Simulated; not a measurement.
All numbers below come from DFT PBE, scalar-relativistic, plane waves, PAW. Cutoff 420 eV, Γ-centred meshes of about 0.25 Å⁻¹ or finer for metals and 0.3 Å⁻¹ for insulators (2π included), Gaussian smearing. These runs have no spin polarisation.

Temperature and zero-point effects are left out.

Two forms of HfTi2S4 were relaxed alike.

A.

```
CELL_PARAMETERS angstrom
3.36586 0.00000 0.00000
-1.68293 2.91492 0.00000
0.00000 0.00000 12.90957
ATOMIC_POSITIONS crystal
Hf 0.00000 0.00000 0.00000
Ti 0.00000 0.00000 0.73675
Ti 0.00000 0.00000 0.26325
S 0.66667 0.33333 0.86559
S 0.33333 0.66667 0.13441
S 0.66667 0.33333 0.37141
S 0.33333 0.66667 0.62859
```

B.

```
CELL_PARAMETERS angstrom
6.69034 -1.71772 0.00000
6.69034 1.71772 0.00000
-2.76002 0.00000 5.54321
ATOMIC_POSITIONS crystal
Hf 0.00000 0.00000 0.00000
Ti 0.74432 0.74432 0.69814
Ti 0.25568 0.25568 0.30186
S 0.88360 0.88360 0.54692
S 0.11639 0.11639 0.45309
S 0.63908 0.63908 0.97554
S 0.36092 0.36092 0.02446
```

Question: Which is lower in energy, and by how much?

Answer: B is lower, by 77 meV/atom. A has space group P-3m1 (No. 164), 18.1 Å³/atom and no gap on its mesh; B has space group C2/m (No. 12), 18.2 Å³/atom and no gap. In A, Hf has 6 S at 2.61 Å, 6 Hf at 3.37 Å and 2 Ti at 3.40 Å; Ti has 3 S at 2.39 Å, 3 S at 2.56 Å, 6 Ti at 3.37 Å and 1 Hf at 3.40 Å; around S on its first site lie 3 Ti at 2.56 Å and 3 Hf at 2.61 Å; 1 more site not described. In B, Hf has 6 S at 2.53–2.59 Å and 2 Ti at 3.08 Å; Ti has 3 S at 2.42–2.43 Å, 3 S at 2.58–2.66 Å, 2 Ti at 3.05 Å and 1 Hf at 3.08 Å; S on its first site is surrounded by 3 Ti at 2.42–2.43 Å and 1 Hf at 2.53 Å; 1 more site not described. Both come from trial cells of a structure search, whose lowest cell (Cm, 18.1 Å³/atom) lies 12 meV/atom below the lower of the two.

Weakly bound directions are ill-defined at this level, which has no dispersion term (P-3m1), and this can change margins and order among such cells. These runs have no spin–orbit coupling, which can matter for Hf. Trial moments fell under 0.15 μB along the way in P-3m1 and C2/m; another start might hold them. With atoms moved at random, A and B came back. Some types were kept out of the candidates beforehand, so the set may lack a known form.

Time and hardware: 5 of the runs behind this (PBE cell relaxation; inputs of 7 atoms) took 20 s to 12 min of wall time each (median 1.8 min), on one thread of Intel Xeon 6975P-C (Granite Rapids). Launch command: `dft run input.yaml --threads 1 --pin off --max-ram 2560MiB --backend cpu --events-out ev --progress --plain --runs-dir out`. The hosts were shared, and the program was a development build.
